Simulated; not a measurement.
Computed with an electronic-structure code, DFT PBE, scalar-relativistic, plane waves, PAW. All cells share a 420 eV cutoff and Γ-centred k meshes spaced at most about 0.3 Å⁻¹ (about 0.25 or finer for metals, 2π included). No spin polarisation in the final relaxations.

Temperature and zero-point effects are left out. All come from trial cells, and lower structures may exist.

**Question.** Which of these relaxed structures of Y2SiF2 is the lowest in energy?
1.

```
Y Si F
1.0
     3.76054   -5.85673    0.00000
     3.76054    5.85673    0.00000
     0.00000    0.00000    3.21639
Y Si F
2 1 2
Cartesian
  2.1937 0.0000 1.6082
  5.3274 0.0000 1.6082
  0.0000 0.0000 0.0000
  3.7605 -1.2025 0.0000
  3.7605 1.2025 0.0000
```

2.

```
Y Si F
1.0
     4.06173    0.00000    0.00000
    -2.03086    3.51756    0.00000
     0.00000    0.00000    6.61101
Y Si F
2 1 2
Cartesian
  0.0000 2.3450 4.9203
  2.0309 1.1725 1.6907
  0.0000 0.0000 3.3055
  0.0000 2.3450 0.6540
  2.0309 1.1725 5.9570
```

3.

```
Y Si F
1.0
     5.80337    0.00000    0.00000
     0.00000    5.80337    0.00000
     0.00000    0.00000    4.30295
Y Si F
2 1 2
Direct
  0.00000 0.50000 0.50000
  0.50000 0.00000 0.50000
  0.50000 0.50000 0.50000
  0.00000 0.50000 0.00000
  0.50000 0.00000 0.00000
```

4.

```
Y Si F
1.0
     3.80606    0.00000    0.00000
    -1.90303    3.29615    0.00000
     0.00000    0.00000   19.55301
Y Si F
4 2 4
Direct
  0.66667 0.33333 0.91182
  0.33333 0.66667 0.41182
  0.33333 0.66667 0.08818
  0.66667 0.33333 0.58818
  0.00000 0.00000 0.50000
  0.00000 0.00000 0.00000
  0.33333 0.66667 0.64290
  0.33333 0.66667 0.85710
  0.66667 0.33333 0.14290
  0.66667 0.33333 0.35710
```

**Answer.** 2. It has space group P-3m1 (No. 164); the next, 4, with space group P6_3/mmc (No. 194), lies 135 meV/atom higher. The shortest distance is 2.34 Å (Y–F) in the lowest and 2.44 Å (Y–F) in the next.

Weakly bound directions are ill-defined at this level, which has no dispersion term (P6_3/mmc, Cmmm), and this can change margins and order among such cells. A magnetic state wasn't ruled out in cells without spin, among them P4/mmm. Cells relaxed within their symmetry can be saddle points. Some candidate types were left out of the draw beforehand, so a known form may be missing.

Run times: 4 of the runs behind this (PBE cell relaxation; inputs of 5 to 10 atoms) took 75 s to 2.8 min of wall time each, on one thread of Arm Neoverse N1. Launch command: `dft run input.yaml --threads 1 --pin off --max-ram 2560MiB --backend cpu --events-out ev --progress --plain --runs-dir out`. The hosts were shared, and the program was a development build.
